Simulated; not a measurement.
**MgSe: the cell at several levels of theory**

One table from this session's results is given with a row withheld; the runs are named, their logs left out.

Program: an electronic-structure code. PAW datasets, plane waves, zero pressure. Note: simulated data, non-magnetic, for a generated structure that need not be the stable one.

## The cell

It is hexagonal, P6_3mc (No. 186); conventional cell a = 4.080 Å, c = 6.662 Å, 24.01 Å³ an atom. Mg has 4 Se at 2.50 Å; Se has 4 Mg at 2.50 Å.

As a file:

```xyz
4
Lattice="4.0799 0.0000 0.0000 -2.0399 3.5333 0.0000 0.0000 0.0000 6.6624" Properties=species:S:1:pos:R:3 pbc="T T T"
Mg    0.0000    2.3555    0.0000
Mg    2.0399    1.1778    3.3312
Se    0.0000    2.3555    2.4984
Se    2.0399    1.1778    5.8296
```

The first run:

input.yaml reads:

```yaml
crystal:
  lattice:
    - [4.0798701156, 0.0, 0.0]
    - [-2.0399350578, 3.5332711642, 0.0]
    - [0.0, 0.0, 6.6624278987]
  atoms:
    - { symbol: Mg, position: [0.3333333333, 0.6666666667, 0.0] }
    - { symbol: Mg, position: [0.6666666667, 0.3333333333, 0.5] }
    - { symbol: Se, position: [0.3333333333, 0.6666666667, 0.375] }
    - { symbol: Se, position: [0.6666666667, 0.3333333333, 0.875] }
kpoints:
  mp_grid: { grid: [6, 6, 4] }
hamiltonian:
  xc: pbe
scf:
  occupations: { method: fermi_dirac, width: 0.02 }
relax:
  f_tol: 0.005
  cell: {}
output:
  write_density: true
  write_potential: true
  elf: true
  volumetric_format: npy
```

Command:

```bash
$ dft run input.yaml --threads 2 --pin off --max-ram 2211MiB --backend cpu --events-out ev --progress --plain --runs-dir out
```

Among the steps run: PBE: cell and atoms; r2SCAN: cell and atoms; PBEsol: cell and atoms; Relaxation with LDA.

One table of the session follows, with a row left open; its other results are not shown here.

```
 level  a (Å)  c (Å)  volume (Å³/atom)
   PBE  4.258  6.863            26.934
r2SCAN      ?      ?                 ?
PBEsol  4.219  6.786            26.148
   LDA  4.172  6.715            25.307
```

Estimate the missing values for r2SCAN.

As computed: a (Å): 4.223; c (Å): 6.812; volume (Å³/atom): 26.300. In the column «a (Å)» it lies between PBEsol (4.219) and PBE (4.258).

From the start to the first minimum the volume moved by +12.2 %. The volume runs from LDA (least) to PBE (most), a spread of 6.4 %, or 2.1 % in length if all axes shared it alike.

Wall-clock times with 4 atoms in the input: PBEsol relaxation, 14 s; LDA relaxation, 17 s; PBE relaxation, 25 s; r2SCAN relaxation, 45 s. They ran on 2 threads of Arm Neoverse N1. Each time covers all that its run computed. The hosts were shared, so the times are rough. The program was a development build.
